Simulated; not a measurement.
## Forms of GeAs₄: one energy to predict

Computed with an electronic-structure code, DFT PBE, scalar-relativistic, plane waves, PAW. All cells share a 420 eV cutoff and Γ-centred k meshes spaced about 0.3 Å⁻¹ or finer (0.25 for metals, 2π included). No spin polarisation.

All energies are static (0 K, no zero-point motion). Rows are sorted by volume; energies count from the lowest form computed. Coordination counts As atoms around Ge (those within 1.25 times the shortest such distance or 1.15 times the sum of covalent radii, 1.27 where that leaves under three; the shortest distance is added where it exceeds 1.18 times the sum of covalent radii).

```tsv
row	form	source	atoms	coordination	V (Å³/atom)	gap on mesh (eV)	ΔE (meV/atom)
1	I4/mmm	invented	5	Ge 8 from 2.9 Å	21.6	0	?
2	Cmcm	invented	10	Ge 6	22.0	0	99
3	I4/m	invented	5	Ge 4	23.8	0	9
4	P3m1	invented	5	Ge 4	25.2	0	46
5	Cmmm	invented	5	Ge 4	26.2	0	64
6	Cmm2	invented	5	Ge 4	33.9	0.59	0
```

The cell of row 1:

```cif
data_structure
_symmetry_space_group_name_H-M 'I4/mmm'
_symmetry_Int_Tables_number 139
_cell_length_a 3.8992
_cell_length_b 3.8992
_cell_length_c 14.2018
_cell_angle_alpha 90.000
_cell_angle_beta 90.000
_cell_angle_gamma 90.000
_cell_volume 215.92
loop_
_atom_site_label
_atom_site_type_symbol
_atom_site_symmetry_multiplicity
_atom_site_Wyckoff_symbol
_atom_site_fract_x
_atom_site_fract_y
_atom_site_fract_z
_atom_site_occupancy
Ge1 Ge 2 b 0.50000 0.50000 0.00000 1
As1 As 8 g 0.00000 0.50000 0.34712 1
```

**Question.** How far above the lowest form does the open row lie?

**Answer.** 57 meV/atom, which puts it above row 4 and below row 5. Counting As atoms around Ge, row 1 has Ge 8 from 2.9 Å and the lowest form (row 6) has Ge 4. The lowest form (row 6) holds As–As units of three or more atoms (shortest 2.55 Å); in row 1 the shortest As–As distance is 2.76 Å, near bonding range too.

An observed structure of this formula, if there is one, may be missing.

The k mesh leaves some 4 meV/atom of noise in the energy of each metallic cell. No dispersion correction is applied, so the spacing and binding between layers, chains or molecules are poorly described (Cmm2), and this can change margins and order among such cells. Kohn–Sham gaps at this level usually fall short of measured ones. Even the lowest of the cells shown lies +0.20 eV/atom against the elements. Cells relaxed within their symmetry can be saddle points. Some candidate types were left out of the draw beforehand, so a known form may be missing.

At 57 meV/atom, the eight-coordinate I4/mmm form lies within the range of the four-coordinate ones, so the Ge coordination number alone does not set the energy. Its contacts from 2.9 Å are long for Ge–As bonds and are better read as weak, delocalised interactions than as eight full bonds. The arsenic forms square nets stacked in pairs with atoms directly on top of one another, a slab of simple cubic type. Elemental arsenic avoids that arrangement by a Peierls distortion into short and long contacts, which leaves three strong p bonds and a lone pair per atom. Keeping the 2.76 Å contacts equal probably costs energy here and fits the absence of a gap, while close packing recovers part of the cost.

Cmm2, the only gapped form, probably comes nearer to localised two-centre bonding. Its lead of 9 meV/atom over the much denser I4/m does not establish a ground state, since dispersion would usually favour the more compact cell.

Timing: 12 of the runs behind this (inputs of 5 to 10 atoms; 2 unconverged or failed) lasted 63 s to 9 min of wall time each (median 3.4 min), on one thread of AMD EPYC 7R43 (Zen 3). Launch command: `dft run input.yaml --threads 1 --pin off --max-ram 2560MiB --backend cpu --events-out ev --progress --plain --runs-dir out`. The hosts were shared with other jobs. The program was a development build.
